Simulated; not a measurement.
LaSb, DFT, PBE, all-electron LAPW, non-relativistic, run on 1 thread of Arm Neoverse V2 on a shared host.

The structure comes from a relaxation in the same program, started in the rocksalt type, and has space group Fm-3m. Whether it is a known phase or the ground state wasn't checked.

Command: `dft run input.yaml --threads 1 --pin off --max-ram 2048MiB --backend cpu --events-out ev --progress --plain --runs-dir out`

```yaml
crystal:
  lattice:
    - [0.0, 3.2752832364, 3.2752832364]
    - [3.2752832364, 0.0, 3.2752832364]
    - [3.2752832364, 3.2752832364, 0.0]
  atoms:
    - { symbol: La, position: [0.0, 0.0, 0.0] }
    - { symbol: Sb, position: [0.5, 0.5, 0.5] }
kpoints:
  mp_grid: { grid: [11, 11, 11] }
  band_path:
    path:
      - [0.0, 0.0, 0.0]
      - [0.5, 0.0, 0.5]
      - [0.625, 0.25, 0.625]
      - [0.375, 0.375, 0.75]
      - [0.0, 0.0, 0.0]
      - [0.5, 0.5, 0.5]
      - [0.5, 0.25, 0.75]
      - [0.5, 0.0, 0.5]
    npoints: 5
scf:
  occupations: { method: fermi_dirac, width: 0.03 }
hamiltonian:
  xc: pbe
  pseudopotentials:
    kind: all_electron
    lapw: { basis_error: 0.0005 }
    relativity: none
output:
  forces: true
  stress: true
  eigenvalues: true
```

(1) How large is the problem that the program sets up?

(2) Estimate the wall time and the peak memory.

## Answers

(1) 56 irreducible k-points, 339 plane waves at Γ, 32 bands.

(2) 19 s of wall time for 9 SCF iterations, with a peak of 0.38 GiB. Times on shared machines scatter by tens of per cent.
